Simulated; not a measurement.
All numbers below come from DFT PBE, scalar-relativistic, plane waves, PAW. Cutoff 420 eV, Γ-centred meshes of about 0.25 Å⁻¹ or finer for metals and 0.3 Å⁻¹ for insulators (2π included), Gaussian smearing. No spin polarisation.

Temperature and zero-point effects are left out.

Two forms of Ti5Si2Te were relaxed alike.

A. Space group Cmcm (No. 63), orthorhombic, a = 13.461 Å, b = 7.630 Å, c = 5.183 Å. Ti on a site of symmetry 2 is surrounded by 2 Ti at 2.59 Å, 4 Si at 2.66–2.67 Å, 2 Te at 2.82 Å, 2 Ti at 3.00 Å, 2 Ti at 3.25 Å and 2 Ti at 3.46 Å; Ti on a site of symmetry m2m is surrounded by 2 Si at 2.66 Å, 2 Te at 2.88 Å, 2 Ti at 3.07 Å, 1 Te at 3.22 Å, 4 Ti at 3.27 Å and 4 Ti at 3.46 Å; around Ti on a site of symmetry m lie 4 Si at 2.51–2.79 Å, 1 Te at 2.70 Å and 9 Ti at 3.00–3.27 Å; Si is surrounded by 9 Ti at 2.51–2.79 Å and 2 Si at 3.06 Å; around Te lie 8 Ti at 2.70–2.88 Å, 1 Ti at 3.22 Å and 2 Te at 3.25 Å.

B. Space group I4/mcm (No. 140), tetragonal, a = 6.599 Å, c = 12.113 Å. Around Ti on a site of symmetry m lie 3 Si at 2.57–2.61 Å, 2 Te at 2.79 Å and 4 Ti at 3.01–3.07 Å; around Ti on a site of symmetry 4/m lie 4 Si at 2.58 Å, 8 Ti at 3.01 Å and 2 Te at 3.03 Å; Si is surrounded by 1 Si at 2.47 Å and 8 Ti at 2.57–2.61 Å; Te is surrounded by 8 Ti at 2.79 Å and 2 Ti at 3.03 Å.

Question: Which is lower in energy, and by how much?

Answer: B is lower, by 74 meV/atom. A has space group Cmcm (No. 63), 16.6 Å³/atom and no gap on its mesh; B has space group I4/mcm (No. 140), 16.5 Å³/atom and no gap. B holds Si–Si pairs (shortest 2.47 Å); in A the shortest Si–Si distance is 3.06 Å. Both come from trial cells of a structure search.

Spin–orbit coupling, which can matter for Te, is left out. Trial moments fell under 0.15 μB along the way in I4/mcm; another start might hold them. Cells relaxed within their symmetry can be saddle points.

Wall times with 16 atoms in the input, where recorded: PBE single point, 2.5 min; PBE cell relaxation (2 runs), 13 to 14 min each. They ran on one thread of Arm Neoverse V2. Launch command: `dft run input.yaml --threads 1 --pin off --max-ram 2560MiB --backend cpu --events-out ev --progress --plain --runs-dir out`. This isn't a like-for-like benchmark. The hosts were shared, so the times are rough. The program was a development build.
